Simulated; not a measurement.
Method: DFT PBE, scalar-relativistic, plane waves, PAW, and for the lanthanide a 4f-in-core norm-conserving potential. All cells share a 630 eV cutoff and Γ-centred k meshes spaced at most about 0.3 Å⁻¹ (about 0.25 or finer for metals, 2π included). No spin polarisation in the final relaxations.

These are static total energies at zero pressure. All come from trial cells, and lower structures may exist.

Question: Which of these relaxed structures of DyW₂ is the lowest in energy?
A.

```
CELL_PARAMETERS angstrom
0.00000 3.20782 3.20782
3.20782 0.00000 3.20782
3.20782 3.20782 0.00000
ATOMIC_POSITIONS crystal
Dy 0.50000 0.50000 0.50000
W 0.00000 0.00000 0.00000
W 0.75000 0.75000 0.75000
```

B.

```
CELL_PARAMETERS angstrom
-1.64875 1.64875 5.45133
1.64875 -1.64875 5.45133
1.64875 1.64875 -5.45133
ATOMIC_POSITIONS crystal
Dy 0.00000 0.00000 0.00000
W 0.69088 0.69088 0.00000
W 0.30912 0.30912 0.00000
```

C.

```
CELL_PARAMETERS angstrom
4.21727 0.00000 0.00000
-2.10863 3.65226 0.00000
0.00000 0.00000 4.50530
ATOMIC_POSITIONS crystal
Dy 0.00000 0.00000 0.50000
W 0.66667 0.33333 0.00000
W 0.33333 0.66667 0.00000
```

D.

```
CELL_PARAMETERS angstrom
3.29040 0.00000 0.00000
0.00000 3.29040 0.00000
0.00000 0.00000 6.24423
ATOMIC_POSITIONS crystal
Dy 0.00000 0.00000 0.50000
W 0.50000 0.00000 0.90756
W 0.00000 0.50000 0.09244
```

Answer: B. It has the MoSi2 (C11b) type, space group I4/mmm (No. 139); the next, C, with the AlB2 type, space group P6/mmm (No. 191), lies 0.43 eV/atom higher. Counting all near atoms (those within 1.25 times the shortest distance at each site; a plus sign parts nearer from farther groups), the lowest has Dy 14, W 4+8 and the next has Dy 12, W 3. Even the lowest lies +0.35 eV/atom against the elements.

These runs have no spin–orbit coupling, which can matter for W. Cells relaxed within their symmetry can be saddle points. The I4/mmm cell of DyW2 came from shaking the P-4m2 one. Some candidate types were left out of the draw beforehand, so a known form may be missing.

The lanthanide is trivalent by construction, without f bands, f moments or other valences. The reference runs of the other elements, and any phases without the lanthanide, used 420 eV, which shifts energies against them by under 10 meV/atom. The lanthanide's reference is the lowest of its hcp, dhcp and fcc cells.

Time and hardware: 4 of the runs behind this (PBE cell relaxation; inputs of 3 atoms) took 62 s to 8 min of wall time each, on one thread of Intel Xeon at 2.7 GHz. Launch command: `dft run input.yaml --threads 1 --pin off --max-ram 2560MiB --backend cpu --events-out ev --progress --plain --runs-dir out`. The hosts were shared, so the times are rough. The program was a development build.
